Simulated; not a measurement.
H started on an O site in cubic perovskite KTaO3, 40 atoms, charge +1

All numbers come from an electronic-structure code (PAW, plane waves, no spin–orbit coupling) at the single k point (¼, ¼, ¼) without its symmetry partners. The atoms were relaxed with PBEsol in a fixed cell; other functionals are single points on those atoms unless said otherwise. The valence top and gap of the host come from its small cell on a dense mesh, with the band extrema sought between the mesh points, lined up by the mean potential, PBEsol gap 2.13 eV, HSE06 gap 3.59 eV. The charge correction uses an assumed dielectric constant of 200.

Cell: a = 7.971 Å, b = 7.971 Å, c = 7.971 Å, α = 90.00°, β = 90.00°, γ = 90.00°.

Nearest atoms after relaxation, from the placed atom (for vacancies from the middle of the vacant sites): Ta at 2.06 Å, Ta at 2.06 Å, O at 2.76 Å, O at 2.76 Å, O at 2.76 Å, O at 2.76 Å, O at 2.77 Å, O at 2.77 Å.

Chemical potentials μ are those of reference phases of the elements at zero temperature by the same functional (the usual solids, diamond for C, grey Sn, and the molecules H2, N2, O2, F2, Cl2, Br2 and S8).

| functional | E(defect) − E(host) − Σ nμ + q·E_VBM (eV) | monopole (eV) | alignment (eV) | formation energy at E_F = VBM (eV) | moment (μB) | wall time, shared host |
| --- | --- | --- | --- | --- | --- | --- |
| PBEsol | 2.28 | 0.01 | -0.12 | 2.17 | 0 (no spin) | 13 s (relaxation) |

(1) Estimate the formation energy and moment that HSE06 gives on these atoms.

(2) How does the monopole term follow by hand for this cubic cell?

HSE06 one-electron levels near the gap (the ten most localised at most), from the host's valence top, not corrected for the charge's images:

```
level (eV)  spin  filling  atoms sharing it  element of the atom with most weight
     -0.27  both     2.00              17.0                                spread
     -0.23  both     2.00              13.3                                spread
     -0.17  both     2.00              15.7                                spread
```

All elements are taken at their own reference at once; growth conditions shift these energies, within the limits that competing phases set.

The ideal cubic host may itself distort, and that gain is in these energies.

One k point and a cell of this size can leave errors of several tenths of an eV in such numbers.

Answers

(1) 1.19 eV at E_F = VBM (1.29 eV before the monopole term 0.01 eV and the alignment -0.11 eV), moment 0 (no spin).

(2) q²·α·e²/(4πε₀)/(2εL) with the Madelung constant α = 2.837 and e²/4πε₀ = 14.40 eV·Å: 1 × 2.837 × 14.40 / (2 × 200 × 7.971) = 0.01 eV.
